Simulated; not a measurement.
# BAs: from a guess to a relaxed structure, part 2 of 2

The task: take a trial cell of BAs to zero force and stress.

DFT PBE, scalar-relativistic, plane waves, PAW.

### Step 4. Full relaxation

The end of the coarse run is made exact in the group found at a tolerance of 0.06 Å and reduced to its primitive cell.

File input.yaml:

```yaml
crystal:
  lattice:
    - [2.9453753413, 0.0, 0.0]
    - [0.0, 2.9453753413, 0.0]
    - [0.0, 0.0, 2.9453753413]
  atoms:
    - { symbol: B, position: [0.5, 0.5, 0.5] }
    - { symbol: As, position: [0.0, 0.0, 0.0] }
basis:
  ecutwfc: 420
kpoints:
  mp_grid: { grid: [18, 18, 18] }
hamiltonian:
  xc: pbe
scf:
  occupations: { method: gaussian, width: 0.1 }
output:
  forces: true
  stress: true
  eigenvalues: true
relax:
  adjacent_minimum: "off"
  f_tol: 0.01
  max_steps: 80
  cell: { stress_tol: 0.05 }
```

On the command line:

```bash
dft run input.yaml --threads 1 --pin off --max-ram 2048MiB --backend cpu --events-out ev --progress --plain --runs-dir out
```

Output:

```text
Warning: RAYON_NUM_THREADS=1 ignored (pool sized by the plan → 1); use --threads N
Engine: dft, x86_64-unknown-linux-gnu
Pseudopotentials: kind: paw
Pseudopotential: B, paw, valence charge 3, recommended cutoff 420 eV (normal), B.paw
Pseudopotential: As, paw, valence charge 15, recommended cutoff 420 eV (normal), As.paw
Functional definition: PBE
  parameter kappa = 0.804
  parameter beta = 0.06672455060314922
  exchange = pbe_x(kappa = kappa, mu = beta*pi^2/3)
  correlation = pbe_c(beta = beta)
Crystal: 2 atoms, lattice volume = 25.552 Å³
Basis set: ecut = 420 eV, 485 PW (Γ), exchange–correlation on 40×40×40 points (8 copies of the dense FFT grid, shifted against one another)
Bands: 13, of which v1, the nominal top of the filled ones, is band 9 counted from 1 (8 counted from 0)
Symmetry: 48 space group operations
Space group: Pm-3m (ITA 221), of the structure as read, at distance tolerance 2.9e-5 Å
k-points: 220 of 5832
Non-local potential: B, projectors of the file, l = 0: 2, l = 1: 2, l = 2: 1
Non-local potential: As, projectors of the file, l = 0: 2, l = 1: 2, l = 2: 3, l = 3: 1
PAW form: soft (Blöchl's): semilocal exchange-correlation on the pseudo side does not see the compensation charge
PAW one-centre angular grid: B, 110 points (default); XC on 64 Gauss nodes
PAW one-centre angular grid: As, 590 points (default); XC on 64 Gauss nodes
Initial density: superposition of atomic densities (neutral atoms: chi_scale 0, normalization atom), corrected by the library's trained network
Initial wavefunctions: pseudopotential atomic-orbital guess
Functional: x = pbe(κ = 0.804, μ = 0.2195149727645171), c = pbe(β = 0.06672455060314922)
SCF iter   1: F=—  HF=-5009.023913 eV  |F-HF|=—  |Δ(HF+E_count)|=         —  Δρ=3.50e-3  dr2=5.38e-3  ethr=1.77e-3  ⟨swp⟩=5.0  Hψ=32739  notcnv=0  defer=34
automatic band count: the SCF goes on with 17 bands, as 13 were too few: the levels above may hold too much charge
preconditioner: auto → none  [metal: Δε(μ)=0.037 eV  Ē_g=15.534 eV  σ=0.100 eV  W_gap=0.20  n_scr=6 (ndim 8)  ℏωp=20.8 eV  f_vac=0.000  D(μ)=0.95/eV (n_scr^D=6)  sad-step TF]
SCF iter   2: F=—  HF=-5009.023173 eV  |F-HF|=—  |Δ(HF+E_count)|=   7.40e-4  Δρ=2.53e-3  dr2=2.87e-3  ethr=2.99e-5  ⟨swp⟩=1.0  Hψ=5502  notcnv=0  defer=39
SCF iter   3: F=—  HF=-5009.022532 eV  |F-HF|=—  |Δ(HF+E_count)|=   6.41e-4  Δρ=8.18e-4  dr2=3.27e-4  ethr=1.59e-5  ⟨swp⟩=1.4  Hψ=3788  notcnv=0  defer=39
SCF iter   4: F=—  HF=-5009.022372 eV  |F-HF|=—  |Δ(HF+E_count)|=   1.60e-4  Δρ=2.39e-4  dr2=9.45e-6  ethr=1.82e-6  ⟨swp⟩=2.2  Hψ=4941  notcnv=0  defer=39
SCF iter   5: F=—  HF=-5009.022384 eV  |F-HF|=—  |Δ(HF+E_count)|=   1.17e-5  Δρ=5.53e-5  dr2=1.23e-6  ethr=5.25e-8  ⟨swp⟩=2.0  Hψ=5126  notcnv=0  defer=39
SCF iter   6: F=-5009.022383 eV  HF=-5009.022383 eV  |F-HF|=1.28e-7  |Δ(HF+E_count)|=   8.38e-7  Δρ=1.32e-5  dr2=6.85e-8  ethr=5.56e-10  ⟨swp⟩=5.6  Hψ=17026  notcnv=0
SCF 1 converged in 6 iterations: F = -5009.022383 eV  dr2 = 6.85e-8
relax step   1: F+E_penalty+E_count = -5009.02238261 eV  Δ(F+E_penalty+E_count) = +0.000e0 eV  max|allowed force component| = 7.478e-31 eV/Å  Δτ_max = 0.0000 Å  P = -1.159 GPa  Ω = 25.552 Å³  (6 SCF iters, dr2 threshold 1.00e-7 eV, accepted)
Crystal: 2 atoms, lattice volume = 25.221 Å³
Bands: 17, of which v1, the nominal top of the filled ones, is band 9 counted from 1 (8 counted from 0)
Initial density: handed on by an earlier stage of this run
Initial wavefunctions: those handed on with the density
iter 1 solved again at ethr=1.80e-6 eV; its pass at ethr=3.10e-3 eV (dr2=3.24e-4 eV) is discarded
SCF iter   1: F=—  HF=-5009.023685 eV  |F-HF|=—  |Δ(HF+E_count)|=         —  Δρ=8.97e-4  dr2=3.28e-4  ethr=1.80e-6  ⟨swp⟩=1.9  Hψ=20165  notcnv=0
preconditioner: auto → none  [metal: Δε(μ)=0.027 eV  Ē_g=15.649 eV  σ=0.100 eV  W_gap=0.15  n_scr=6 (ndim 8)  ℏωp=20.9 eV  f_vac=0.000  D(μ)=0.92/eV (n_scr^D=6)]
SCF iter   2: F=—  HF=-5009.023607 eV  |F-HF|=—  |Δ(HF+E_count)|=   7.79e-5  Δρ=3.99e-4  dr2=6.38e-5  ethr=1.80e-6  ⟨swp⟩=1.0  Hψ=3740  notcnv=0
SCF iter   3: F=—  HF=-5009.023595 eV  |F-HF|=—  |Δ(HF+E_count)|=   1.15e-5  Δρ=2.52e-5  dr2=5.99e-8  ethr=3.55e-7  ⟨swp⟩=1.1  Hψ=3772  notcnv=0
iter 4 did not close the SCF: its close was put off for the readings that it lacked (scf_convergence_deferred on its scf_iter line)
SCF iter   4: F=-5009.023595 eV  HF=-5009.023595 eV  |F-HF|=2.31e-9  |Δ(HF+E_count)|=   9.66e-8  Δρ=1.84e-6  dr2=4.36e-10  ethr=3.33e-10  ⟨swp⟩=2.1  Hψ=4942  notcnv=0
iter 5 did not close the SCF: its close was put off for the readings that it lacked (scf_convergence_deferred on its scf_iter line)
SCF iter   5: F=-5009.023595 eV  HF=-5009.023595 eV  |F-HF|=4.07e-10  |Δ(HF+E_count)|=  6.80e-10  Δρ=6.59e-7  dr2=8.25e-11  ethr=2.42e-12  ⟨swp⟩=2.0  Hψ=5745  notcnv=0
SCF iter   6: F=-5009.023595 eV  HF=-5009.023595 eV  |F-HF|=7.73e-11  |Δ(HF+E_count)|=  1.39e-10  Δρ=2.76e-7  dr2=1.42e-11  ethr=1.00e-12  ⟨swp⟩=1.0  Hψ=9460  notcnv=0
SCF 2 converged in 6 iterations: F = -5009.023595 eV  dr2 = 1.42e-11
relax step   2: F+E_penalty+E_count = -5009.02359527 eV  Δ(F+E_penalty+E_count) = -1.213e-3 eV  max|allowed force component| = 1.027e-31 eV/Å  Δτ_max = 0.0000 Å  P = +0.188 GPa  Ω = 25.221 Å³  energy of the carried Pulay correction = +1.898e-4 eV  (6 SCF iters, dr2 threshold 2.00e-7 eV, accepted)
Crystal: 2 atoms, lattice volume = 25.266 Å³
iter 1 solved again at ethr=3.49e-8 eV; its pass at ethr=3.10e-3 eV (dr2=6.27e-6 eV) is discarded
SCF iter   1: F=—  HF=-5009.023590 eV  |F-HF|=—  |Δ(HF+E_count)|=         —  Δρ=1.25e-4  dr2=6.37e-6  ethr=3.49e-8  ⟨swp⟩=1.9  Hψ=18986  notcnv=0
preconditioner: auto → none  [metal: Δε(μ)=0.028 eV  Ē_g=15.634 eV  σ=0.100 eV  W_gap=0.16  n_scr=6 (ndim 8)  ℏωp=20.9 eV  f_vac=0.000  D(μ)=0.92/eV (n_scr^D=6)]
SCF iter   2: F=—  HF=-5009.023595 eV  |F-HF|=—  |Δ(HF+E_count)|=   5.38e-6  Δρ=5.55e-5  dr2=1.24e-6  ethr=3.49e-8  ⟨swp⟩=1.0  Hψ=3740  notcnv=0
iter 3 did not close the SCF: its close was put off for the readings that it lacked (scf_convergence_deferred on its scf_iter line)
SCF iter   3: F=-5009.023595 eV  HF=-5009.023595 eV  |F-HF|=1.25e-9  |Δ(HF+E_count)|=   3.53e-7  Δρ=3.58e-6  dr2=1.24e-9  ethr=6.89e-9  ⟨swp⟩=1.1  Hψ=3773  notcnv=0
iter 4 did not close the SCF: its close was put off for the readings that it lacked (scf_convergence_deferred on its scf_iter line)
SCF iter   4: F=-5009.023595 eV  HF=-5009.023595 eV  |F-HF|=3.37e-10  |Δ(HF+E_count)|=   1.89e-9  Δρ=6.37e-7  dr2=7.45e-11  ethr=6.87e-12  ⟨swp⟩=2.0  Hψ=5750  notcnv=0
iter 5 did not close the SCF: its close was put off for the readings that it lacked (scf_convergence_deferred on its scf_iter line)
SCF iter   5: F=-5009.023595 eV  HF=-5009.023595 eV  |F-HF|=3.64e-12  |Δ(HF+E_count)|=  1.36e-10  Δρ=1.74e-7  dr2=2.32e-12  ethr=1.00e-12  ⟨swp⟩=2.0  Hψ=5545  notcnv=0
SCF iter   6: F=-5009.023595 eV  HF=-5009.023595 eV  |F-HF|=1.82e-12  |Δ(HF+E_count)|=  2.73e-12  Δρ=2.64e-8  dr2=6.97e-14  ethr=1.00e-12  ⟨swp⟩=1.0  Hψ=8360  notcnv=0
SCF 3 converged in 6 iterations: F = -5009.023595 eV  dr2 = 6.97e-14
relax step   3: F+E_penalty+E_count = -5009.02359496 eV  Δ(F+E_penalty+E_count) = +3.051e-7 eV  max|allowed force component| = 3.903e-31 eV/Å  Δτ_max = 0.0000 Å  P = -0.004 GPa  Ω = 25.266 Å³  energy of the carried Pulay correction = +1.635e-4 eV  (6 SCF iters, dr2 threshold 8.79e-8 eV, accepted)
Initial wavefunctions: pseudopotential atomic-orbital guess (no wavefunctions were taken with the density)
iter 1 solved again at ethr=2.47e-8 eV; its pass at ethr=3.10e-3 eV (dr2=4.44e-6 eV) is discarded
SCF iter   1: F=—  HF=-5009.023442 eV  |F-HF|=—  |Δ(HF+E_count)|=         —  Δρ=1.38e-5  dr2=7.02e-9  ethr=2.47e-8  ⟨swp⟩=2.9  Hψ=26886  notcnv=0
preconditioner: auto → none  [metal: Δε(μ)=0.029 eV  Ē_g=15.633 eV  σ=0.100 eV  W_gap=0.16  n_scr=6 (ndim 8)  ℏωp=20.9 eV  f_vac=0.000  D(μ)=0.92/eV (n_scr^D=6)]
SCF iter   2: F=—  HF=-5009.023449 eV  |F-HF|=—  |Δ(HF+E_count)|=   6.81e-6  Δρ=7.44e-6  dr2=2.58e-9  ethr=3.90e-11  ⟨swp⟩=2.0  Hψ=5757  notcnv=0
SCF iter   3: F=—  HF=-5009.023449 eV  |F-HF|=—  |Δ(HF+E_count)|=   1.01e-8  Δρ=2.21e-6  dr2=1.91e-10  ethr=1.43e-11  ⟨swp⟩=2.0  Hψ=4634  notcnv=0
iter 4 did not close the SCF: its close was put off for the readings that it lacked (scf_convergence_deferred on its scf_iter line)
SCF iter   4: F=-5009.023449 eV  HF=-5009.023449 eV  |F-HF|=4.55e-12  |Δ(HF+E_count)|=   1.02e-9  Δρ=2.59e-7  dr2=6.40e-12  ethr=1.06e-12  ⟨swp⟩=2.6  Hψ=5636  notcnv=0
iter 5 did not close the SCF: its close was put off for the readings that it lacked (scf_convergence_deferred on its scf_iter line)
SCF iter   5: F=-5009.023449 eV  HF=-5009.023449 eV  |F-HF|=3.64e-12  |Δ(HF+E_count)|=  5.46e-12  Δρ=1.64e-8  dr2=5.17e-14  ethr=1.00e-12  ⟨swp⟩=1.0  Hψ=3740  notcnv=0
iter 6 did not close the SCF: its close was put off for the readings that it lacked (scf_convergence_deferred on its scf_iter line)
SCF iter   6: F=-5009.023449 eV  HF=-5009.023449 eV  |F-HF|=0.00e0  |Δ(HF+E_count)|=    0.00e0  Δρ=2.51e-9  dr2=6.26e-16  ethr=1.00e-12  ⟨swp⟩=1.0  Hψ=3740  notcnv=0
iter 7 did not close the SCF: its close was put off for the readings that it lacked (scf_convergence_deferred on its scf_iter line)
SCF iter   7: F=-5009.023449 eV  HF=-5009.023449 eV  |F-HF|=0.00e0  |Δ(HF+E_count)|=    0.00e0  Δρ=5.63e-10  dr2=2.95e-17  ethr=1.00e-12  ⟨swp⟩=1.0  Hψ=3740  notcnv=0
SCF iter   8: F=-5009.023449 eV  HF=-5009.023449 eV  |F-HF|=9.09e-13  |Δ(HF+E_count)|=  9.09e-13  Δρ=4.55e-11  dr2=2.98e-19  ethr=1.00e-12  ⟨swp⟩=1.7  Hψ=8724  notcnv=0
SCF 4 converged in 8 iterations: F = -5009.023449 eV  dr2 = 2.98e-19
relax step   4: F+E_penalty+E_count = -5009.02344894 eV  Δ(F+E_penalty+E_count) = +1.460e-4 eV  max|allowed force component| = 4.109e-32 eV/Å  Δτ_max = 0.0000 Å  P = -0.011 GPa  Ω = 25.266 Å³  stress off target by 1.12e-2 GPa  SCF on the basis re-selected at this cell (its energy is not comparable with the rows above)  (8 SCF iters)
basis re-selected at this cell: Δ(F+E_penalty+E_count) = +1.460e-4 eV, ΔP = -0.007 GPa vs the last step (what re-selecting the basis moved, of the pressure what is left beyond the Pulay correction that the steps carried, after the strain that the cell walked since its last selection, with what the two solves' SCF thresholds leave and, on support functions, any second-order correction that the steps lacked; it is no measure of the basis error at this ecutwfc). This SCF's stress stands 1.12e-2 GPa from its target on what of the cell is left free (relax.cell.stress_tol is 5.00e-2 GPa) and its largest allowed force component is 4.11e-32 eV/Å (relax.f_tol is 1.00e-2 eV/Å): within both
SCF converged after 8 iterations
Free energy (F): -5009.023449 eV
Harris-Foulkes:  -5009.023449 eV  (|F-HF|=9.09e-13)
Internal energy: -5009.018859 eV  (E = F + TS)
E sigma→0 (E₀):  -5009.021154 eV
Entropy (-TS):   -0.004590 eV (-2.295 meV/atom)
Fermi energy:    12.690076 eV
--- Per-component energies (eV) ---
  E_band       = -184.078430
  E_kinetic    = 143.000343
  E_local      = -1547.818091  (includes V_loc(G=0)·N_el)
  E_nonlocal   = -656.313474
  E_hartree    = 881.178217
  E_xc         = -109.807390
  E_vxc        = -115.440012  (∫ρ·V_xc dr)
  E_paw        = -1913.146124  (= ΣΔE_a)
  E_vpaw       = 230.136363  (= ΣTr[D̂ρ^β])
  E_aug_tail   = 0.000007  (compensation charges beyond the density's cutoff)
  E_ewald      = -1806.112348
  E_smearing   = -0.004590  (= −TS)
  E_closure    = 0.000000  (closes the sum)
  Σ components = -5009.023449   (vs F -5009.023449, Δ=0.00e0)
--- Forces (eV/Å), atoms counted from 1 ---
  atom   1  B     -0.00000000     0.00000000     0.00000000
  atom   2  As    -0.00000000     0.00000000     0.00000000
  max |Σ_I F_I| component: 1.15e-31 eV/Å
--- Stress (GPa, compression-positive) ---
       -0.011203      -0.000000       0.000000
       -0.000000      -0.011203       0.000000
        0.000000       0.000000      -0.011203
  P = ⅓ Tr σ = -0.0112 GPa (-0.112 kbar)
--- Band table (eV; the first three rows and the last of 220) ---
  k-point 0: bands = ["-23.6792", "-23.6792", "-23.6304", "-23.6304", "-23.6304", "-3.1583", "11.7384", "11.7384", "11.7384", "12.3271", "18.2761", "18.2761", "21.8901", "21.8901", "21.8901", "31.9907", "31.9907"]
  k-point 1: bands = ["-23.6791", "-23.6779", "-23.6308", "-23.6308", "-23.6304", "-3.1094", "10.9128", "11.7887", "11.7887", "12.8654", "18.3265", "18.6633", "21.7610", "21.7610", "21.7883", "31.7439", "31.7439"]
  k-point 2: bands = ["-23.6789", "-23.6743", "-23.6319", "-23.6319", "-23.6303", "-2.9634", "9.6786", "11.9389", "11.9389", "13.3691", "18.4774", "19.6340", "21.3842", "21.3842", "21.5624", "31.3093", "31.3093"]
  k-point 219: bands = ["-23.6565", "-23.6565", "-23.6565", "-23.6133", "-23.6133", "5.2725", "9.5302", "9.5302", "9.5302", "10.0146", "10.6188", "10.6188", "10.6188", "32.2934", "32.2934", "32.2934", "40.9313"]
--- Relaxed structure (3 steps of the walk, 3 accepted, 1 SCFs on fresh bases) ---
  F+E_penalty+E_count = -5009.02344894 eV   max|allowed force component| = 4.109e-32 eV/Å   (the final SCF, on the basis selected at the relaxed cell)
  cell:  # Å, volume = 25.2665 Å³
    - [2.934370515332614, 6.419766481290786e-35, -9.62964972193618e-35]
    - [1.2839532962581572e-34, 2.934370515332614, 0.0]
    - [3.209883240645393e-35, 0.0, 2.934370515332614]
  atoms:
    - { symbol: B, position: [0.5, 0.5, 0.5] }
    - { symbol: As, position: [-6.538826876771502e-35, 1.702819499159254e-36, -4.086766797982125e-36] }
```

Wall time 11 s (1 thread of Intel Xeon 6975P-C (Granite Rapids), shared host); peak memory 0.41 GiB.

Step by step:

| step | energy from step 1 (eV/cell) | largest force component (eV/Å) | pressure (GPa) | volume (Å³) |
| --- | --- | --- | --- | --- |
| 1 | 0.0000 | 0.0000 | -1.16 | 25.55 |
| 2 | -0.0012 | 0.0000 | 0.19 | 25.22 |
| 3 | -0.0012 | 0.0000 | 0.00 | 25.27 |
| 4 | -0.0011 | 0.0000 | -0.01 | 25.27 |

Step 1 is the start. Step 4 repeats the geometry before it on a plane-wave basis chosen anew for that cell, so its energy need not be comparable with the rows above.

|  | before | after | change |
| --- | --- | --- | --- |
| a (Å) | 2.945 | 2.934 | -0.4 % |
| b (Å) | 2.945 | 2.934 | -0.4 % |
| c (Å) | 2.945 | 2.934 | -0.4 % |
| volume (Å³/atom) | 12.78 | 12.63 | -1.1 % |
| shortest distance (Å) | 2.551 | 2.541 | -0.4 % |
| space group (0.01 Å) | Pm-3m | Pm-3m | same |

The run keeps the 48 symmetry operations of the start, so it could not have lowered the symmetry.

### Step 5. Changing settings: mp_grid.grid [14, 14, 14]

Edit input.yaml of step 4 so:

```diff
@@ -11,3 +11,3 @@
 kpoints:
-  mp_grid: { grid: [18, 18, 18] }
+  mp_grid: { grid: [14, 14, 14] }
 hamiltonian:
@@ -18,4 +18,4 @@
   forces: true
+  eigenvalues: true
   stress: true
-  eigenvalues: true
 relax:
```

On the command line:

```bash
dft run input.yaml --threads 1 --pin off --max-ram 2048MiB --backend cpu --events-out ev --progress --plain --runs-dir out
```

Output (excerpt; [...] marks lines left out):

```text
Warning: RAYON_NUM_THREADS=1 ignored (pool sized by the plan → 1); use --threads N
[...]
Pseudopotentials: kind: paw
Pseudopotential: B, paw, valence charge 3, recommended cutoff 420 eV (normal), B.paw
Pseudopotential: As, paw, valence charge 15, recommended cutoff 420 eV (normal), As.paw
Functional definition: PBE
[...]
Crystal: 2 atoms, lattice volume = 25.552 Å³
Basis set: ecut = 420 eV, 485 PW (Γ), exchange–correlation on 40×40×40 points (8 copies of the dense FFT grid, shifted against one another)
Bands: 13, of which v1, the nominal top of the filled ones, is band 9 counted from 1 (8 counted from 0)
Symmetry: 48 space group operations
Space group: Pm-3m (ITA 221), of the structure as read, at distance tolerance 2.9e-5 Å
k-points: 120 of 2744
[...]
SCF iter   1: F=—  HF=-5009.021299 eV  |F-HF|=—  |Δ(HF+E_count)|=         —  Δρ=3.09e-3  dr2=3.92e-3  ethr=1.77e-3  ⟨swp⟩=5.0  Hψ=17875  notcnv=0  defer=21
[...]
       -0.003854       0.000000       0.000000
        0.000000      -0.003854       0.000000
        0.000000       0.000000      -0.003854
  P = ⅓ Tr σ = -0.0039 GPa (-0.039 kbar)
--- Band table (eV; the first three rows and the last of 120) ---
  k-point 0: bands = ["-23.7709", "-23.7709", "-23.7231", "-23.7231", "-23.7231", "-3.1991", "11.6515", "11.6515", "11.6515", "12.1853", "18.1848", "18.1848", "21.7386", "21.7386", "21.7386", "31.8379", "31.8379"]
[...]
--- Relaxed structure (3 steps of the walk, 3 accepted, 1 SCFs on fresh bases) ---
  F+E_penalty+E_count = -5009.02039333 eV   max|allowed force component| = 2.958e-31 eV/Å   (the final SCF, on the basis selected at the relaxed cell)
  cell:  # Å, volume = 25.4133 Å³
    - [2.9400425814730866, -8.9876730738071e-34, 0.0]
    - [-1.0271626370065257e-33, 2.9400425814730866, 0.0]
    - [-6.419766481290786e-35, 0.0, 2.9400425814730866]
  atoms:
    - { symbol: B, position: [0.49999999999999994, 0.49999999999999994, 0.49999999999999994] }
    - { symbol: As, position: [-1.0898044794619256e-35, -5.108458497477704e-37, 2.043383398991111e-36] }
```

Wall time 6 s (1 thread of Intel Xeon 6975P-C (Granite Rapids), shared host); peak memory 0.36 GiB.

| run | ending | energy change | pressure (GPa) | gap (eV) | force (eV/Å) | cycles | time |
| --- | --- | --- | --- | --- | --- | --- | --- |
| step 4 | converged | 0 | 0.0 | 0.00 | 0.00 | - | 11 s |
| variant | converged | +1.5 meV/atom | 0.0 | 0.00 | 0.00 | - | 6 s |

Changing the k-point mesh moves the energy by +1.5 meV/atom, and the final volume goes from 25.27 to 25.41 Å³. Sampling errors of the energy have no fixed sign. Cost: 6 s against 11 s.

### Step 6. Results

This closing draws on all 2 parts. Changes of volume or cell count from the first structure of part 1.

```
                              quantity                                                                      value
symmetry at the end (tolerance 0.05 Å)                                                space group Pm-3m (No. 221)
                     conventional cell  a = 2.934 Å, b = 2.934 Å, c = 2.934 Å, α = 90.00°, β = 90.00°, γ = 90.00°
                                volume                                                              12.63 Å³/atom
              energy over the elements                                                              +1.51 eV/atom
                       gap on the mesh                                                               none (metal)
```

What this shows: The space group Pm-3m (No. 221) is kept, and the volume per atom shrinks by 20.5 % from the first guess. With a positive formation energy it can't be a ground state. No finished test with a distortion of lower symmetry is shown, so the end may be a saddle point.
